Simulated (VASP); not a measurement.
# BeTe, equation of state: which settings are enough?

BeTe, F-43m (no. 216), 2 atoms in the cell. PBEsol; PAW potentials Te, Be (PBE set). VASP 6.6.1.

Wanted: equilibrium volume within 0.2 %; bulk modulus within 1 %.

What the run is for: equation of state.

Caution: some rows' minima lie outside the volumes run, so their values are extrapolated.

The series start from Plane-wave cutoff (eV): 320; k-point mesh: 7 × 7 × 7; Volumes: 5 from 0.92 to 1.08; Precision mode (PREC): Accurate; Electronic threshold (eV): 1e-6; Aspherical gradient terms in the spheres (LASPH): yes; Start of each volume: each volume from scratch. Each series keeps the choices made before it, and each single choice may use up half of a tolerance. Times cover all steps of a run.

## Plane-wave cutoff (eV)

| Plane-wave cutoff (eV) | Equilibrium volume (Å³/atom) | Bulk modulus (GPa) | Time (s) |
|---|---|---|---|
| 200 | 22.15 | 60.62 | 22 |
| 250 | 22.12 | 60.41 | 24 |
| 290 | 22.11 | 60.22 | 24 |
| 320 | 22.11 | 60.31 | 28 |
| 380 | 22.11 | 60.35 | 42 |
| 440 | 22.1 | 60.29 | 42 |
| 520 | 22.1 | 60.27 | 50 |
| 650 (reference) | 22.1 | 60.27 | 62 |

Chosen: 250, the loosest value from which every tighter one stays within half of the tolerance.

## k-point mesh

| k-point mesh | Equilibrium volume (Å³/atom) | Bulk modulus (GPa) | Time (s) |
|---|---|---|---|
| 2 × 2 × 2 | 24.94 | 51.96 | 18 |
| 3 × 3 × 3 | 22.73 | 59.25 | 19 |
| 4 × 4 × 4 | 22.29 | 60.28 | 18 |
| 5 × 5 × 5 | 22.16 | 60.73 | 15 |
| 6 × 6 × 6 | 22.13 | 60.43 | 21 |
| 7 × 7 × 7 | 22.12 | 60.41 | 24 |
| 9 × 9 × 9 | 22.11 | 60.15 | 27 |
| 11 × 11 × 11 (reference) | 22.11 | 60.25 | 36 |

Chosen: 6 × 6 × 6.

## Volumes

| Volumes | Equilibrium volume (Å³/atom) | Bulk modulus (GPa) | Time (s) |
|---|---|---|---|
| 5 from 0.88 to 1.12 | 22.13 | 60.18 | 26 |
| 5 from 0.92 to 1.08 | 22.13 | 60.43 | 21 |
| 7 from 0.91 to 1.09 (reference) | 22.13 | 60.36 | 32 |

Chosen: 5 from 0.88 to 1.12.

The chosen value ran slower here than the next tighter one.

## Precision mode (PREC)

| Precision mode (PREC) | Equilibrium volume (Å³/atom) | Bulk modulus (GPa) | Time (s) |
|---|---|---|---|
| SingleN | 22.13 | 60.44 | 14 |
| Normal | 22.13 | 60.22 | 14 |
| Accurate (reference) | 22.13 | 60.18 | 26 |

Chosen: SingleN.

## Electronic threshold (eV)

| Electronic threshold (eV) | Equilibrium volume (Å³/atom) | Bulk modulus (GPa) | Time (s) |
|---|---|---|---|
| 0.001 | 22.13 | 60.44 | 9.4 |
| 0.0001 | 22.13 | 60.45 | 11 |
| 1e-5 | 22.13 | 60.44 | 12 |
| 1e-6 | 22.13 | 60.44 | 14 |
| 1e-7 (reference) | 22.13 | 60.44 | 13 |

Chosen: 0.001.

## Aspherical gradient terms in the spheres (LASPH)

| Aspherical gradient terms in the spheres (LASPH) | Equilibrium volume (Å³/atom) | Bulk modulus (GPa) | Time (s) |
|---|---|---|---|
| no | 22.13 | 60.43 | 5.7 |
| yes (reference) | 22.13 | 60.44 | 9.4 |

Chosen: no.

## Start of each volume

| Start of each volume | Equilibrium volume (Å³/atom) | Bulk modulus (GPa) | Time (s) |
|---|---|---|---|
| each volume from scratch | 22.13 | 60.43 | 5.7 |
| orbitals of the volume before (WAVECAR) | 22.13 | 60.42 | 4.8 |

Chosen: orbitals of the volume before (WAVECAR); it saves 0.9 s of 5.7.

## All choices together

| Input | Equilibrium volume (Å³/atom) | Bulk modulus (GPa) | Time (s) |
|---|---|---|---|
| the program's defaults (naive) | 22.29 | 60.18 | 6.4 |
| chosen settings | 22.13 | 60.42 | 4.8 |
| reference settings throughout | 22.1 | 60.29 | 188 |

The tolerance is met.

## The input

INCAR:
```
SYSTEM = BeTe
GGA = PS ; ISMEAR = 0
SIGMA = 0.03 ; LWAVE = .TRUE.
LCHARG = .FALSE. ; ISIF = 2
NSW = 0 ; PREC = SingleN
LASPH = .FALSE. ; LREAL = .FALSE.
ALGO = Normal ; EDIFF = 0.001
NELM = 120 ; GGA_COMPAT = .FALSE.
ENCUT = 250 ; EFERMI = MIDGAP
```

KPOINTS:
```
Automatic mesh
0
Gamma
  6 6 6
  0 0 0
```

POSCAR.step1:
```
BeTe
1.0
    0.0000000000      2.6544466008      2.6544466008
    2.6544466008      0.0000000000      2.6544466008
    2.6544466008      2.6544466008      0.0000000000
Te Be
1 1
Direct
    0.7500000000      0.7500000000      0.7500000000
    0.0000000000      0.0000000000      0.0000000000
```

POSCAR.step2:
```
BeTe
1.0
    0.0000000000      2.7134535211      2.7134535211
    2.7134535211      0.0000000000      2.7134535211
    2.7134535211      2.7134535211      0.0000000000
Te Be
1 1
Direct
    0.7500000000      0.7500000000      0.7500000000
    0.0000000000      0.0000000000      0.0000000000
```

POSCAR.step3:
```
BeTe
1.0
    0.0000000000      2.7700000000      2.7700000000
    2.7700000000      0.0000000000      2.7700000000
    2.7700000000      2.7700000000      0.0000000000
Te Be
1 1
Direct
    0.7500000000      0.7500000000      0.7500000000
    0.0000000000      0.0000000000      0.0000000000
```

POSCAR.step4:
```
BeTe
1.0
    0.0000000000      2.8243275181      2.8243275181
    2.8243275181      0.0000000000      2.8243275181
    2.8243275181      2.8243275181      0.0000000000
Te Be
1 1
Direct
    0.7500000000      0.7500000000      0.7500000000
    0.0000000000      0.0000000000      0.0000000000
```

POSCAR.step5:
```
BeTe
1.0
    0.0000000000      2.8766417324      2.8766417324
    2.8766417324      0.0000000000      2.8766417324
    2.8766417324      2.8766417324      0.0000000000
Te Be
1 1
Direct
    0.7500000000      0.7500000000      0.7500000000
    0.0000000000      0.0000000000      0.0000000000
```

Commands (each step's output is kept before the next begins):
```
cat potpaw_PBE.64/Te/POTCAR potpaw_PBE.64/Be/POTCAR > POTCAR
cp POSCAR.step1 POSCAR
mpirun -np 1 vasp_std > vasp.out
cp POSCAR.step2 POSCAR
mpirun -np 1 vasp_std > vasp.out
cp POSCAR.step3 POSCAR
mpirun -np 1 vasp_std > vasp.out
cp POSCAR.step4 POSCAR
mpirun -np 1 vasp_std > vasp.out
cp POSCAR.step5 POSCAR
mpirun -np 1 vasp_std > vasp.out
```

The chosen input took VASP 6.6.1 4.8 s on 1 core (Intel Xeon Platinum 8259CL @ 2.50GHz (Skylake/Cascade Lake)), a shared host.

## An input that fails: cutoff far too low, on coarse grids (PREC = Low)

It runs to its end, but against the unchanged starting input it is off by 0.2 % in the equilibrium volume, 3.6 % in the bulk modulus.

Changes against the starting input:
```
(all steps)
- PREC = Accurate
- NELM = 120
- ENCUT = 320
+ PREC = Low
+ NELM = 81
+ ENCUT = 150
```
